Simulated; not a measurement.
Gap and volume across the wurtzite alloy of GaAs and GaP

Calculated with an electronic-structure code (density functional theory, PAW, plane waves); no spin–orbit coupling unless a column names it. Quasirandom supercells of 96 atoms; x is the share of GaP. The table shows one arrangement for each x. Cell lengths and atoms (angles held) relaxed with PBEsol at the single k point (¼, ¼, ¼) without its symmetry partners; gaps are single points at Γ of the supercell, onto which other points of the small cell's zone fold.

```csv
x,volume per atom (Å³),HSE06 gap (eV)
0.125,22.30,1.56
0.312,21.80,1.67
0.438,21.48,1.76
0.562,21.16,1.85
0.688,20.85,1.95
0.938,20.24,2.16
```

Task: Cells of this size of pure GaAs and GaP have HSE06 gaps of 1.42 and 2.22 eV. What bowing b fits E(x) = (1 − x)E₀ + xE₁ − b·x(1 − x) to the rows shown?

Result: With Δ the straight line less the computed gap and w = x(1 − x):

| x | line (eV) | Δ (eV) | w |
| --- | --- | --- | --- |
| 0.125 | 1.52 | -0.04 | 0.109 |
| 0.312 | 1.67 | 0.00 | 0.215 |
| 0.438 | 1.77 | 0.01 | 0.246 |
| 0.562 | 1.87 | 0.02 | 0.246 |
| 0.688 | 1.97 | 0.02 | 0.215 |
| 0.938 | 2.17 | 0.01 | 0.058 |

Least squares gives b = ΣwΔ/Σw² = 0.008/0.229 = 0.03 eV, with a residual of 0.02 eV (rms). The bowing is too small to tell from the scatter.

Task: Estimate the HSE06 gap and the volume of a cell at x = 0.812.

Result: The fit gives (1 − 0.812) × 1.42 + 0.812 × 2.22 − (0.03) × 0.153 = 2.07 eV. A straight line through the volumes, 22.60 − 2.53·x, gives 20.55 Å³. The run gave 2.07 eV and 20.54 Å³ per atom.

The small fitted b doesn't show that bowing is absent. The misfit is systematic: the gap climbs more steeply from row to row of the table, the upward curvature expected of a mixed-anion alloy, though the added run at x = 0.812 breaks this near GaP. What flattens the fit is mainly the GaAs end, since the cell at x = 0.125 lies above the straight line while the later ones lie on or below it. Fitted without the fixed end points, the rows would give a clearly larger b.

One possible reason is a change of conduction-edge character. In wurtzite GaAs an s-like state and one derived from the zinc-blende L valley lie close together, and phosphorus raises the former faster. Strain left by the sparse k-point sampling in the relaxation could also shift the end point. The overall widening follows from the shorter, stronger Ga–P bonds and the deeper phosphorus p states, and the smaller anion explains the nearly linear shrinkage. The match at x = 0.812 is a weak test of b, because the straight line alone does as well there.

Time and hardware: 18 timed runs behind this (inputs of 96 atoms) took 9.2 s to 2.1 min of wall time each (median 46 s), on one NVIDIA GB300 or H100 GPU, with 4 to 11 threads of AMD EPYC 7R13 or Arm Neoverse V2. Launch command of the longest: `dft run in.yaml --threads 8 --pin off --max-ram 118750MiB --runs-dir r --events-out ev --progress --plain --backend cuda --devices 0,`. The hosts were shared with other jobs. The program was a development build.
